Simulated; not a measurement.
# LuSe (CsCl type): a single-point run

The task is a single-point run on LuSe (CsCl type). The structure is shown as the input types it.

Program: an electronic-structure code. Level of theory: Kohn-Sham DFT, with the functional, basis and potentials that each input names. These are calculated values, not measurements.

### Step 1. The structure to begin with

The structure is cubic, space group Pm-3m (No. 221). The conventional cell has a = 3.489 Å, b = 3.489 Å, c = 3.489 Å, α = 90.00°, β = 90.00°, γ = 90.00°. Lu (site symmetry m-3m) has 8 Se at 3.02 Å as nearest neighbours. Around Se (site symmetry m-3m) lie 8 Lu at 3.02 Å.

Coordinates:

```cif
data_structure
_symmetry_space_group_name_H-M 'Pm-3m'
_symmetry_Int_Tables_number 221
_cell_length_a 3.4893
_cell_length_b 3.4893
_cell_length_c 3.4893
_cell_angle_alpha 90.000
_cell_angle_beta 90.000
_cell_angle_gamma 90.000
_cell_volume 42.48
loop_
_atom_site_label
_atom_site_type_symbol
_atom_site_symmetry_multiplicity
_atom_site_Wyckoff_symbol
_atom_site_fract_x
_atom_site_fract_y
_atom_site_fract_z
_atom_site_occupancy
Lu1 Lu 1 a 0.00000 0.00000 0.00000 1
Se1 Se 1 b 0.50000 0.50000 0.50000 1
```

### Step 2. The run

The input, input.yaml:

```yaml
crystal:
  lattice:
    - [3.4893300141, 0.0, 0.0]
    - [0.0, 3.4893300141, 0.0]
    - [0.0, 0.0, 3.4893300141]
  atoms:
    - { symbol: Lu, position: [0.0, 0.0, 0.0] }
    - { symbol: Se, position: [0.5, 0.5, 0.5] }
basis:
  ecutwfc: 420
  ecutrho_ratio: 4
kpoints:
  mp_grid: { grid: [10, 10, 10] }
hamiltonian:
  xc: pbe
  hubbard: { sites: [{ species: Se, l: p, u_eff: -5.0 }] }
scf:
  occupations: { method: gaussian, width: 0.05 }
  max_iter: 50
output:
  forces: true
  stress: true
```

The run is started by

```
$ dft run input.yaml --threads 2 --pin off --max-ram 2662MiB --backend cpu --events-out ev --progress --plain --runs-dir out
```

Q: Will this input give a usable result? If not, why, and what should change?

This run ends as converged. Convergence says nothing about whether the input makes sense.

In the input, hamiltonian.hubbard.sites is [{species: Se, l: p, u_eff: -5.0}]. The Hubbard parameter is far from any physical value.

The test: delete hamiltonian.hubbard.sites.

Of two timed runs behind this (inputs of 2 atoms), the shorter needed 2.7 s of wall time and the longer 4.2 s, on 2 threads of Arm Neoverse V1. Among them: PBE single point, 2.7 s. The hosts were shared with other jobs. The program was a development build.
